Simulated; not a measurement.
Zr and Al on the sites of rock salt: ordering energies of ZrAl3N4

All numbers below come from DFT PBE, scalar-relativistic, plane waves, PAW. Settings: cutoff 420 eV, Γ-centred meshes spaced at most about 0.3 Å⁻¹, and about 0.25 Å⁻¹ or finer for metals (2π included), Gaussian smearing. No spin polarisation.

These are static total energies at zero pressure. Each row is a relaxed arrangement of Zr and Al on shared sites of the rock salt type. The column n gives the unlike atoms among the 12 nearest shared sites, averaged over those sites; energies count from the lowest row.

```
row       space group    source  atoms  n (of 12)  V (Å³/atom)  gap on mesh (eV)  ΔE (meV/atom)
  1  P4/mmm (No. 123)  invented      8       4.00         9.75                 0              0
  2   Pm-3m (No. 221)  invented      8       6.00         9.86                 0              ?
  3  I4/mmm (No. 139)  invented      8       6.00         9.74                 0             88
```

The cell of row 2:

```xyz
8
Lattice="4.2894 0.0000 0.0000 0.0000 4.2894 0.0000 0.0000 0.0000 4.2894" Properties=species:S:1:pos:R:3 pbc="T T T"
Zr    2.1447    2.1447    2.1447
Al    0.0000    2.1447    0.0000
Al    2.1447    0.0000    0.0000
Al    0.0000    0.0000    2.1447
N     0.0000    0.0000    0.0000
N     2.1447    0.0000    2.1447
N     0.0000    2.1447    2.1447
N     2.1447    2.1447    0.0000
```

**Question.** Estimate the missing energy, and say where the row ranks.

**Answer.** 129 meV/atom, above row 3, the highest. The energy rises with n on the whole, though n alone doesn't fix it. Rows 2 and 3 share n and still differ by 41 meV/atom, so farther pairs, strain or a change of electronic state count too. Row 2: Around Zr lie 6 N at 2.14 Å and 12 Al at 3.03 Å; Al has 6 N at 2.14 Å, 4 Zr at 3.03 Å and 8 Al at 3.03 Å; N on a site of symmetry m-3m is surrounded by 6 Al at 2.14 Å; N on a site of symmetry 4/mmm has 2 Zr at 2.14 Å and 4 Al at 2.14 Å.

A magnetic state wasn't ruled out in cells without spin, among them Pm-3m. Only small cells were tried; in real samples the shared sites are often disordered. Some types were kept out of the candidates beforehand, so the set may lack a known form.

Timing: 4 of the runs behind this (PBE cell relaxation; inputs of 8 atoms) took 16 to 52 s of wall time each, on one thread of Intel Xeon 6975P-C (Granite Rapids). Launch command: `dft run input.yaml --threads 1 --pin off --max-ram 2560MiB --backend cpu --events-out ev --progress --plain --runs-dir out`. The hosts were shared, so the times are rough. The program was a development build.
